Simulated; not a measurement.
Theory: DFT PBE, scalar-relativistic, plane waves, PAW. Cutoff 420 eV, Γ-centred meshes of about 0.25 Å⁻¹ or finer for metals and 0.3 Å⁻¹ for insulators (2π included), Gaussian smearing. No spin polarisation.

Temperature and zero-point effects are left out.

Compare these two cells of LaSi3S3, each relaxed at this level.

A.

```xyz
7
Lattice="-2.4981 2.4981 5.8107 2.4981 -2.4981 5.8107 2.4981 2.4981 -5.8107" Properties=species:S:1:pos:R:3 pbc="T T T"
La    0.0000    0.0000    5.2463
Si    2.4981    0.0000    1.5270
Si    0.0000    2.4981    1.5270
Si    0.0000    0.0000    8.2424
S     0.0000    0.0000    1.1254
S     0.0000    2.4981    3.7381
S     2.4981    0.0000    3.7381
```

B.

```xyz
7
Lattice="4.1157 2.3762 2.3868 -4.1157 2.3762 2.3868 0.0000 -4.7524 2.3868" Properties=species:S:1:pos:R:3 pbc="T T T"
La    0.0000    0.0000    4.2773
Si   -1.4205    0.8201    1.6827
Si    1.4205    0.8201    1.6827
Si    0.0000   -1.6402    1.6827
S    -2.4630   -1.4220    4.2645
S     0.0000    2.8441    4.2645
S     2.4630   -1.4220    4.2645
```

Problem. Which is lower in energy, and by how much?

Solution. They are level within the accuracy (under 1 meV/atom apart). A has space group I4mm (No. 107), 20.7 Å³/atom and no gap on its mesh; B has space group R3m (No. 160), 20.0 Å³/atom and no gap. The shortest distance is 2.21 Å (Si–S) in A and 2.21 Å (Si–S) in B. In A, around La lie 4 S at 2.92 Å, 1 Si at 3.00 Å and 4 Si at 3.26 Å; around Si on a site of symmetry 2mm lie 1 S at 2.21 Å, 2 S at 2.53 Å, 2 Si at 2.66 Å and 2 La at 3.26 Å; S on a site of symmetry 4mm has 4 Si at 2.53 Å; 2 more sites not described. In B, around La lie 3 S at 2.84 Å, 3 S at 3.05 Å and 3 Si at 3.07 Å; Si is surrounded by 1 S at 2.21 Å, 2 S at 2.73 Å, 2 Si at 2.84 Å and 1 La at 3.07 Å; around S lie 1 Si at 2.21 Å, 2 Si at 2.73 Å, 1 La at 2.84 Å and 1 La at 3.05 Å. Both come from trial cells of a structure search, whose lowest cell (P1, 21.4 Å³/atom) lies 140 meV/atom below the lower of the two.

The k mesh leaves some 4 meV/atom of noise in the energy of each metallic cell. In I4mm, R3m an odd number of electrons in the primitive cell allows no gap without spin; a larger cell or a magnetic state could open one. With atoms moved at random, B (by 140 meV/atom) fell into a lower structure. A had no clear such test and can be a saddle point. Some structure types and database cells were kept out of the candidates from the start, so a known form may be missing.

Wall-clock times, where recorded: PBE cell relaxation (3 runs, 7 atoms), 54 s to 3.7 min each on 1 to 4 threads; PBE phonon run, 91 s on 3 threads. They ran on Arm Neoverse V2. Launch command of the longest: `dft run input.yaml --threads 1 --pin off --max-ram 2560MiB --backend cpu --events-out ev --progress --plain --runs-dir out`. Each time covers all that its run computed. The hosts were shared, so the times are rough. The program was a development build.
